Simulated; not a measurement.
Computed with DFT PBE, scalar-relativistic, plane waves, PAW. Settings: cutoff 420 eV, Γ-centred meshes spaced at most about 0.3 Å⁻¹, and about 0.25 Å⁻¹ or finer for metals (2π included), Gaussian smearing. No spin polarisation.

All energies are static (0 K, no zero-point motion).

Two relaxed structures of Cd₄Te₃O:

A.

Space group Pmm2 (No. 25). a = 4.434 Å, b = 9.052 Å, c = 5.997 Å, α = 90.00°, β = 90.00°, γ = 90.00°
```
atom  site  symmetry       x       y       z
  Cd    2g       m..  0.0000  0.2960  0.9599
  Cd    1c       mm2  0.5000  0.0000  0.4705
  Cd    1d       mm2  0.5000  0.5000  0.5887
  Te    2h       m..  0.5000  0.2746  0.2537
  Te    1a       mm2  0.0000  0.0000  0.7618
   O    1b       mm2  0.0000  0.5000  0.7516
```

B.

Space group P-4m2 (No. 115). a = 4.468 Å, b = 4.468 Å, c = 11.961 Å, α = 90.00°, β = 90.00°, γ = 90.00°
```tsv
atom	site	symmetry	x	y	z
Cd	2g	2mm.	0.0000	0.5000	0.0616
Cd	2g	2mm.	0.0000	0.5000	0.6462
Te	1d	-4m2	0.0000	0.0000	0.5000
Te	2f	2mm.	0.5000	0.5000	0.2086
O	1a	-4m2	0.0000	0.0000	0.0000
```

**Question.** Which form is favoured at zero pressure, and by what margin per atom?

**Answer.** A is lower, by 10 meV/atom. A has space group Pmm2 (No. 25), 30.1 Å³/atom and no gap on its mesh; B has space group P-4m2 (No. 115), 29.8 Å³/atom and a gap of 0.14 eV. Counting O or Te atoms around Cd (for each partner element, those within 1.25 times its shortest distance or 1.15 times the sum of covalent radii, where it is the nearest in units of that sum or under 1.3; a plus sign parts groups by distance over the sum of covalent radii; a slash parts the counts of unlike sites), A has Cd 2+2/4 and B has Cd 4. Both come from invented guesses. The lowest form computed isn't among them: it has space group I-42m (No. 121), 30.0 Å³/atom and lies 29 meV/atom below the best shown.

The k mesh leaves some 4 meV/atom of noise in the energy of each metallic cell. These runs have no spin–orbit coupling, which can matter for Te. Kohn–Sham gaps at this level usually fall short of measured ones. The missing spin–orbit coupling can work the other way here. The zero gap of Pmm2 may come from the functional, which often closes small gaps. Cells relaxed within their symmetry can be saddle points. Some types were kept out of the candidates beforehand, so the set may lack a known form.
